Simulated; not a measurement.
Computed with DFT PBE, scalar-relativistic, plane waves, PAW. Settings: cutoff 420 eV, Γ-centred meshes spaced at most about 0.3 Å⁻¹, and about 0.25 Å⁻¹ or finer for metals (2π included), Gaussian smearing. Spin is collinear in cells that carry moments; the others ran without spin or lost their moments.

All energies are static (0 K, no zero-point motion).

Task: Order these relaxed structures of TlRh4 by energy, lowest first, with the energy over the lowest of them.
A.
(no moments)
```cif
data_structure
_symmetry_space_group_name_H-M 'Pm-3m'
_symmetry_Int_Tables_number 221
_cell_length_a 4.7274
_cell_length_b 4.7274
_cell_length_c 4.7274
_cell_angle_alpha 90.000
_cell_angle_beta 90.000
_cell_angle_gamma 90.000
_cell_volume 105.65
loop_
_atom_site_label
_atom_site_type_symbol
_atom_site_symmetry_multiplicity
_atom_site_Wyckoff_symbol
_atom_site_fract_x
_atom_site_fract_y
_atom_site_fract_z
_atom_site_occupancy
Tl1 Tl 1 a 0.00000 0.00000 0.00000 1
Rh1 Rh 3 c 0.00000 0.50000 0.50000 1
Rh2 Rh 1 b 0.50000 0.50000 0.50000 1
```

B.
(parallel moments up to 0.3 μB)
```cif
data_structure
_symmetry_space_group_name_H-M 'P-3m1'
_symmetry_Int_Tables_number 164
_cell_length_a 2.8999
_cell_length_b 2.8999
_cell_length_c 10.9546
_cell_angle_alpha 90.000
_cell_angle_beta 90.000
_cell_angle_gamma 120.000
_cell_volume 79.78
loop_
_atom_site_label
_atom_site_type_symbol
_atom_site_symmetry_multiplicity
_atom_site_Wyckoff_symbol
_atom_site_fract_x
_atom_site_fract_y
_atom_site_fract_z
_atom_site_occupancy
Tl1 Tl 1 a 0.00000 0.00000 0.00000 1
Rh1 Rh 2 d 0.33333 0.66667 0.78447 1
Rh2 Rh 2 d 0.33333 0.66667 0.40495 1
```

Result: B (0 meV/atom), A (828 meV/atom). Forms: B P-3m1; A Pm-3m. Counting all near atoms (those within 1.25 times the shortest distance at each site; a plus sign parts nearer from farther groups; a slash parts the counts of unlike sites): B has Tl 12, Rh 12; A has Tl 12+8, Rh 2/6. Both come from invented guesses. Even the lowest of the cells shown lies +0.32 eV/atom against the elements.

These runs have no spin–orbit coupling, which can matter for Tl. The magnetic state reached may not be the lowest. Cells relaxed within their symmetry can be saddle points. Some types were kept out of the candidates beforehand, so the set may lack a known form.
